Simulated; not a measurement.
All numbers below come from an electronic-structure code, DFT PBE, scalar-relativistic, plane waves, PAW. All cells share a 420 eV cutoff and Γ-centred k meshes spaced at most about 0.3 Å⁻¹ (about 0.25 or finer for metals, 2π included). No spin polarisation.

These are static total energies at zero pressure.

Two relaxed structures of TiW₃N₄:

A.

```cif
data_structure
_symmetry_space_group_name_H-M 'P-6m2'
_symmetry_Int_Tables_number 187
_cell_length_a 5.7496
_cell_length_b 5.7496
_cell_length_c 2.8327
_cell_angle_alpha 90.000
_cell_angle_beta 90.000
_cell_angle_gamma 120.000
_cell_volume 81.10
loop_
_atom_site_label
_atom_site_type_symbol
_atom_site_symmetry_multiplicity
_atom_site_Wyckoff_symbol
_atom_site_fract_x
_atom_site_fract_y
_atom_site_fract_z
_atom_site_occupancy
Ti1 Ti 1 b 0.00000 0.00000 0.50000 1
W1 W 3 k 0.99813 0.49907 0.50000 1
N1 N 3 j 0.83350 0.66699 0.00000 1
N2 N 1 c 0.33333 0.66667 0.00000 1
```

B.

```cif
data_structure
_symmetry_space_group_name_H-M 'P-6m2'
_symmetry_Int_Tables_number 187
_cell_length_a 2.8702
_cell_length_b 2.8702
_cell_length_c 11.4116
_cell_angle_alpha 90.000
_cell_angle_beta 90.000
_cell_angle_gamma 120.000
_cell_volume 81.41
loop_
_atom_site_label
_atom_site_type_symbol
_atom_site_symmetry_multiplicity
_atom_site_Wyckoff_symbol
_atom_site_fract_x
_atom_site_fract_y
_atom_site_fract_z
_atom_site_occupancy
Ti1 Ti 1 b 0.00000 0.00000 0.50000 1
W1 W 1 a 0.00000 0.00000 0.00000 1
W2 W 2 g 0.00000 0.00000 0.25380 1
N1 N 2 i 0.66667 0.33333 0.87138 1
N2 N 2 i 0.66667 0.33333 0.37394 1
```

Question: Which placement of the atoms is lower in energy, and by how much?

Answer: A is lower, by 54 meV/atom. The two share one framework of sites and differ in which element sits where. A has Ti and W ordered on tungsten carbide sites, space group P-6m2 (No. 187), 10.1 Å³/atom and no gap on its mesh; B has Ti and W ordered on tungsten carbide sites, space group P-6m2 (No. 187), 10.2 Å³/atom and no gap. Counting N atoms around Ti and W (those within 1.25 times the shortest such distance or 1.15 times the sum of covalent radii), A and B both have Ti 6, W 6. Both come from invented guesses.

Spin–orbit coupling, which can matter for W, is left out.
